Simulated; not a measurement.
Structures of ZnCl₃: which is lowest?

Plane-wave DFT with scalar-relativistic PAW potentials, cutoff 420 eV, Γ-centred meshes chosen by cell and gap, Gaussian smearing with energies taken to zero width. Every cell was relaxed (cell and atoms) in a run of its own, within the symmetry of its start. Functional: PBE.

Relaxed structures (starts from databases or built by putting these elements on another compound's sites):
A. Pm-3m, 4 atoms in the computed cell, a = 4.872 Å; sites (symmetry × multiplicity) Zn m-3m × 1, Cl 4/mm.m × 3; start: built
B. P6_3/mcm, 8 atoms in the computed cell, a = 5.867 Å, c = 6.433 Å; sites (symmetry × multiplicity) Zn -3.m × 2, Cl m2m × 6; start: built

Task: Rank them by energy. Could pressure change the order?

Result:
| structure | group | E − E(lowest) (meV/atom) | V (Å³/atom) | gap on mesh (eV) |
| --- | --- | --- | --- | --- |
| B | P6_3/mcm | 0.0 | 23.97 | 0.00 |
| A | Pm-3m | 73 | 28.91 | 0.00 |

B is lowest, 73 meV/atom under A. The lowest is also the densest of these, so pressure wouldn't bring one of the others in at first order. Other structures may lie lower than all of these, and vibrations aren't counted.

Spin polarisation was left out, and a magnetic state may lie lower.

Time and hardware: of two timed runs behind this (PBE cell relaxation; inputs of 4 to 8 atoms), the shorter took 25 s of wall time and the longer 39 s, on one thread of AMD EPYC 7R43 (Zen 3) or Arm Neoverse V1. The hosts were shared, so the times are rough. The program was a development build.
